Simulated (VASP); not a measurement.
# CaO in VASP: work function with r2SCAN

Aim: the work function of CaO with r2SCAN.

Program: VASP 6.6.1. These are calculated values, not measurements. Logs are shortened: lines on timing, memory, paths and dates and some standing lists are left out, and cuts for length are marked.

### Step 1. The structure

The cell holds a slab with vacuum, 10 atoms: a = 3.400 Å, b = 4.808 Å, c = 20.799 Å, α = 90.00°, β = 90.00°, γ = 90.00°.

The cell was built by a generator and needn't be a form met in nature.

### Step 2. Work function, r2SCAN

INCAR reads:

```
PREC = Accurate
ENCUT = 520
EDIFF = 1E-6
ISMEAR = 0
SIGMA = 0.03
LREAL = False
LASPH = True
NELM = 60
ALGO = Normal
ISIF = 2
LWAVE = False
LCHARG = True
LDIPOL = True
IDIPOL = 3
DIPOL = 0.5 0.5 0.500
METAGGA = R2SCAN
LMIXTAU = True
LVHAR = True
LVACPOTAV = True
KPAR = 4
```

KPOINTS reads:

```
Automatic mesh
0
Gamma
  8 6 1
```

POSCAR reads:

```
CaO                                     
1.0
    3.3995006900      0.0000000000      0.0000000000
    0.0000000000      4.8076200000      0.0000000000
    0.0000000000      0.0000000000     20.7989603400
  Ca              O             
     5     5
Direct
     0.0000000000000000    0.0000000000000000    0.3414145142791323
     0.5000000000000000    0.5000000000000000    0.4157022748880614
     0.0000000000000000    0.0000000000000000    0.5000024200000013
     0.5000000000000000    0.5000000000000000    0.5843025551119403
     0.0000000000000000    0.0000000000000000    0.6585854857208677
     0.0000000000000000    0.5000000000000000    0.3426938315507547
     0.5000000000000000    0.0000000000000000    0.4153062038236261
     0.0000000000000000    0.5000000000000000    0.5000024200000013
     0.5000000000000000    0.0000000000000000    0.5846986261763758
     0.0000000000000000    0.5000000000000000    0.6573061684492453
```

Potentials or basis: VASP PAW PBE potentials, release 64 (Ca_sv, O).

Launch:

```console
cat potpaw_PBE.64/Ca_sv/POTCAR potpaw_PBE.64/O/POTCAR > POTCAR
mpirun -np 4 vasp_std > vasp.out
```

OUTCAR:

```text
PREC = Accurate
   ENCUT = 520
   EDIFF = 1E-6
   ISMEAR = 0
   LREAL = False
   LASPH = True
   NELM = 60
   ISIF = 2
   METAGGA = R2SCAN

 ion  position               nearest neighbor table
   1  0.000  0.000  0.341-   7 2.29   7 2.29   6 2.40   6 2.40
   2  0.500  0.500  0.416-   6 2.28   6 2.28   7 2.40   7 2.40   8 2.44   8 2.44
   3  0.000  0.000  0.500-   8 2.40   8 2.40   9 2.45   9 2.45   7 2.45   7 2.45
   4  0.500  0.500  0.584-  10 2.28  10 2.28   9 2.40   9 2.40   8 2.44   8 2.44
   5  0.000  0.000  0.659-   9 2.29   9 2.29  10 2.40  10 2.40
   6  0.000  0.500  0.343-   2 2.28   2 2.28   1 2.40   1 2.40
   7  0.500  0.000  0.415-   1 2.29   1 2.29   2 2.40   2 2.40   3 2.45   3 2.45
   8  0.000  0.500  0.500-   3 2.40   3 2.40   4 2.44   4 2.44   2 2.44   2 2.44
   9  0.500  0.000  0.585-   5 2.29   5 2.29   4 2.40   4 2.40   3 2.45   3 2.45
  10  0.000  0.500  0.657-   4 2.28   4 2.28   5 2.40   5 2.40

  LATTYP: Found a simple orthorhombic cell.
 ALAT       =     3.3995006900
 B/A-ratio  =     1.4142135679
 C/A-ratio  =     6.1182397760

  Lattice vectors:

 A1 = (   3.3995006900,   0.0000000000,   0.0000000000)
 A2 = (   0.0000000000,   4.8076200000,   0.0000000000)
 A3 = (   0.0000000000,   0.0000000000,  20.7989603400)

Analysis of symmetry for initial positions (statically):
=====================================================================
 Subroutine PRICEL returns:
 Original cell was already a primitive cell.

 Routine SETGRP: Setting up the symmetry group for a
 simple orthorhombic supercell.

 Subroutine GETGRP returns: Found  8 space group operations
 (whereof  8 operations were pure point group operations)
 out of a pool of  8 trial point group operations.

The static configuration has the point symmetry D_2h.

Analysis of symmetry for dynamics (positions and initial velocities):
=====================================================================
 Subroutine PRICEL returns:
 Original cell was already a primitive cell.

 Routine SETGRP: Setting up the symmetry group for a
 simple orthorhombic supercell.

 Subroutine GETGRP returns: Found  8 space group operations
 (whereof  8 operations were pure point group operations)
 out of a pool of  8 trial point group operations.

The dynamic configuration has the point symmetry D_2h.

 Subroutine INISYM returns: Found  8 space group operations
 (whereof  8 operations are pure point group operations),
 and found     1 'primitive' translations

----------------------------------------------------------------------------------------

                                     Primitive cell

  volume of cell :     339.9280

  direct lattice vectors                    reciprocal lattice vectors
     3.399500690  0.000000000  0.000000000     0.294160846  0.000000000  0.000000000
     0.000000000  4.807620000  0.000000000     0.000000000  0.208003128  0.000000000
     0.000000000  0.000000000 20.798960340     0.000000000  0.000000000  0.048079326

  length of vectors
     3.399500690  4.807620000 20.798960340     0.294160846  0.208003128  0.048079326

  position of ions in fractional coordinates (direct lattice)
     0.000000000  0.000000000  0.341414514
     0.500000000  0.500000000  0.415702275
     0.000000000  0.000000000  0.500002420
     0.500000000  0.500000000  0.584302555
     0.000000000  0.000000000  0.658585486
     0.000000000  0.500000000  0.342693832
     0.500000000  0.000000000  0.415306204
     0.000000000  0.500000000  0.500002420
     0.500000000  0.000000000  0.584698626
     0.000000000  0.500000000  0.657306168

  ion indices of the primitive-cell ions
   primitive index   ion index
                 1           1
                 2           2
                 3           3
                 4           4
                 5           5
                 6           6
                 7           7
                 8           8
                 9           9
                10          10

----------------------------------------------------------------------------------------

 KPOINTS: Automatic mesh

Automatic generation of k-mesh.
 Grid dimensions read from file:
 generate k-points for:    8    6    1

 Generating k-lattice:

  Cartesian coordinates                     Fractional coordinates (reciprocal lattice)
     0.036770106  0.000000000  0.000000000     0.125000000  0.000000000  0.000000000
     0.000000000  0.034667188  0.000000000     0.000000000  0.166666667  0.000000000
     0.000000000  0.000000000  0.048079326     0.000000000  0.000000000  1.000000000

  Length of vectors
     0.036770106  0.034667188  0.048079326

  Shift w.r.t. Gamma in fractional coordinates (k-lattice)
     0.000000000  0.000000000  0.000000000

 Subroutine IBZKPT returns following result:
 ===========================================

 Found     20 irreducible k-points:

 Following reciprocal coordinates:
            Coordinates               Weight
  0.000000  0.000000  0.000000      1.000000
  0.125000  0.000000  0.000000      2.000000
  0.250000  0.000000  0.000000      2.000000
  0.375000  0.000000  0.000000      2.000000
  0.500000  0.000000  0.000000      1.000000
  0.000000  0.166667  0.000000      2.000000
[... 12 lines left out ...]
  0.375000  0.500000  0.000000      2.000000
  0.500000  0.500000  0.000000      1.000000
   k-points           NKPTS =     20   k-points in BZ     NKDIM =     20   number of bands    NBANDS=     48
   number of dos      NEDOS =    301   number of ions     NIONS =     10
   total plane-waves  NPLWV = 161280
   dimension x,y,z NGX =    28 NGY =   36 NGZ =  160
   dimension x,y,z NGXF=    56 NGYF=   72 NGZF=  320
   ions per type =               5   5
   NGX,Y,Z   is equivalent  to a cutoff of  13.69, 12.45, 12.79 a.u.
   NGXF,Y,Z  is equivalent  to a cutoff of  27.39, 24.90, 25.58 a.u.
 SYSTEM =  unknown system
   PREC   = accura    normal or accurate (medium, high low for compatibility)
   ISTART =      0    job   : 0-new  1-cont  2-samecut
   ICHARG =      2    charge: 1-file 2-atom 10-const
   ISPIN  =      1    spin polarized calculation?
   LNONCOLLINEAR =      F non collinear calculations
   LSORBIT =      F    spin-orbit coupling
   LASPH  =      T    aspherical Exc in radial PAW
   ENCUT  =  520.0 eV  38.22 Ry    6.18 a.u.   6.32  8.94 38.67*2*pi/ulx,y,z
   NELM   =     60;   NELMIN=  2; NELMDL= -5     # of ELM steps
   EDIFF  = 0.1E-05   stopping-criterion for ELM
   LREAL  =      F    real-space projection
   EDIFFG = 0.1E-04   stopping-criterion for IOM
   NSW    =      0    number of steps for IOM
   IBRION =     -1    ionic relax: 0-MD 1-quasi-New 2-CG
   NFREE  =      0    steps in history (QN), initial steepest desc. (CG)
   ISIF   =      2    stress and relaxation
   ISYM   =      2    0-nonsym 1-usesym 2-fastsym
   POTIM  = 0.5000    time-step for ionic-motion
   TEBEG  =    0.0;   TEEND  =   0.0 temperature during run
   PSTRESS=    0.0 pullay stress
   NELECT =      80.0000    total number of electrons
   NUPDOWN=      -1.0000    fix difference up-down
   EMIN   =  10.00;   EMAX   =-10.00  energy-range for DOS
   EFERMI =   0.00;   METHOD = LEGACY
   ISMEAR =     0;   SIGMA  =   0.03  broadening in eV -4-tet -1-fermi 0-gaus
   EFERMI_NEDOS =   21; number of points for ismear=-14 and -15
   IALGO  =     38    algorithm
   IMIX   =      4    mixing-type and parameters
     AMIX     =   0.40;   BMIX     =  1.00
     AMIX_MAG =   1.60;   BMIX_MAG =  1.00
  volume/ion in A,a.u.               =      33.99       229.39
  Fermi-wavevector in a.u.,A,eV,Ry     =   1.010747  1.910035 13.899845  1.021610
  Thomas-Fermi vector in A             =   2.143755
   LORBIT       =      0    0 simple, 1 ext, 2 COOP (PROOUT), +10 PAW based schemes
   METAGGA = R2SCAN    functional components
   LHFCALC =     F    Hartree Fock is set to
   AEXX    =    0.0000 exact exchange contribution
   IVDW    =     0    specifies the selected vdW correction
   LEPSILON=     F    determine dielectric tensor
   LRPA    =     F    only Hartree local field effects (RPA)
 non-spin polarized calculation
 Gauss-broadening in eV      SIGMA  =   0.03
  energy-cutoff  :      520.00
  volume of cell :      339.93
 maximum number of plane-waves:      9214
 NGX is ok and might be reduce to    28
   NGX = 13   NGY = 17   NGZ = 77

 number of electron      79.9999982 magnetization

 dipolmoment           0.000000      0.000000     -0.001917 electrons x Angstroem

 Free energy of the ion-electron system (eV)
  ---------------------------------------------------
  ext. energy  EPLUGINS =         0.00000000
  ---------------------------------------------------
  free energy    TOTEN  =       -93.73787554 eV

  energy without entropy =      -93.73787554  energy(sigma->0) =      -93.73787554

 E-fermi :  -0.7511     XC(G=0):  -5.1376

 val. band max:       -1.0001138454   @ k =   0.0000   0.0000   0.0000
 cond. band min:       1.4354784513   @ k =   0.0000   0.0000   0.0000
 fundamental gap:      2.4355922967
 Fermi energy:        -0.7510784877

 k-point     1 :       0.0000    0.0000    0.0000
  band No.  band energies     occupation
      1     -41.9784      2.00000
      2     -41.9579      2.00000
      3     -41.2806      2.00000
      4     -40.0980      2.00000
      5     -40.0804      2.00000
      6     -22.5592      2.00000
[... 40 lines left out ...]
     47       4.4138      0.00000
     48       4.6147      0.00000

 k-point     2 :       0.1250    0.0000    0.0000
  band No.  band energies     occupation
      1     -41.9735      2.00000
      2     -41.9531      2.00000
      3     -41.2759      2.00000
      4     -40.0930      2.00000
      5     -40.0755      2.00000
      6     -22.5406      2.00000
[... 910 lines left out ...]
 k-point    20 :       0.5000    0.5000    0.0000
  band No.  band energies     occupation
      1     -41.9444      2.00000
      2     -41.9240      2.00000
      3     -41.2470      2.00000
      4     -40.0628      2.00000
      5     -40.0454      2.00000
      6     -22.7172      2.00000
[... 40 lines left out ...]
     47       4.9684      0.00000
     48       5.3662      0.00000

------------------------ aborting loop because EDIFF is reached ----------------------------------------

  FORCE on cell =-STRESS in cart. coord.  units (eV):
  Direction    XX          YY          ZZ          XY          YZ          ZX
  --------------------------------------------------------------------------------------
  -------------------------------------------------------------------------------------
  Total        4.9446245     -8.9697664     -0.1300923      0.0000000      0.0000000      0.0000000
  in kB       23.3054237    -42.2770643     -0.6131620      0.0000000      0.0000000      0.0000000
  external PRESSURE =      -6.5282675 kB  Pullay stress =       0.0000000 kB

 VOLUME and BASIS-vectors are now :
 -----------------------------------------------------------------------------
  energy-cutoff  :      520.00
  volume of cell :      339.93
      direct lattice vectors                 reciprocal lattice vectors
     3.399500690  0.000000000  0.000000000     0.294160846  0.000000000  0.000000000
     0.000000000  4.807620000  0.000000000     0.000000000  0.208003128  0.000000000
     0.000000000  0.000000000 20.798960340     0.000000000  0.000000000  0.048079326

 POSITION                                       TOTAL-FORCE (eV/Angst)
 -----------------------------------------------------------------------------------
      0.00000      0.00000      7.10107         0.000000      0.000000      0.006868
      1.69975      2.40381      8.64618         0.000000      0.000000     -0.001258
      0.00000      0.00000     10.39953         0.000000      0.000000      0.000000
      1.69975      2.40381     12.15289         0.000000     -0.000000      0.001258
      0.00000      0.00000     13.69789        -0.000000     -0.000000     -0.006868
      0.00000      2.40381      7.12768         0.000000      0.000000     -0.005995
      1.69975      0.00000      8.63794        -0.000000      0.000000     -0.004650
      0.00000      2.40381     10.39953         0.000000      0.000000      0.000000
      1.69975      0.00000     12.16112         0.000000      0.000000      0.004650
      0.00000      2.40381     13.67128        -0.000000      0.000000      0.005995
 -----------------------------------------------------------------------------------
    total drift:                                0.000000      0.000000     -0.489532

  FREE ENERGIE OF THE ION-ELECTRON SYSTEM (eV)
  ---------------------------------------------------
  free  energy   TOTEN  =       -93.7378755364 eV

  energy  without entropy=      -93.7378755364  energy(sigma->0) =      -93.73787554

 vacuum level on the upper side and lower side of the slab         2.616         2.637
```

It took 8.7 min on 4 MPI ranks of Intel Xeon 6975P-C (Granite Rapids), shared host; peak memory 0.61 GiB.

What came out:

* Free energy: -93.7379 eV
* Largest force: 0.007 eV/Å
* Band gap on the k mesh: 2.44 eV, direct
* Ionisation potential of the upper face: 3.62 eV

Forces on the atoms (eV/Å):
```
Ca   0.000  0.000  0.007
Ca   0.000  0.000 -0.001
Ca   0.000  0.000  0.000
Ca   0.000  0.000  0.001
Ca   0.000  0.000 -0.007
O    0.000  0.000 -0.006
O    0.000  0.000 -0.005
O    0.000  0.000  0.000
O    0.000  0.000  0.005
O    0.000  0.000  0.006
```

Caveat: the PAW data sets were made with another functional, which shifts forces and pressure a little. r2SCAN opens gaps a little over a GGA but as a rule still falls short of measured ones.
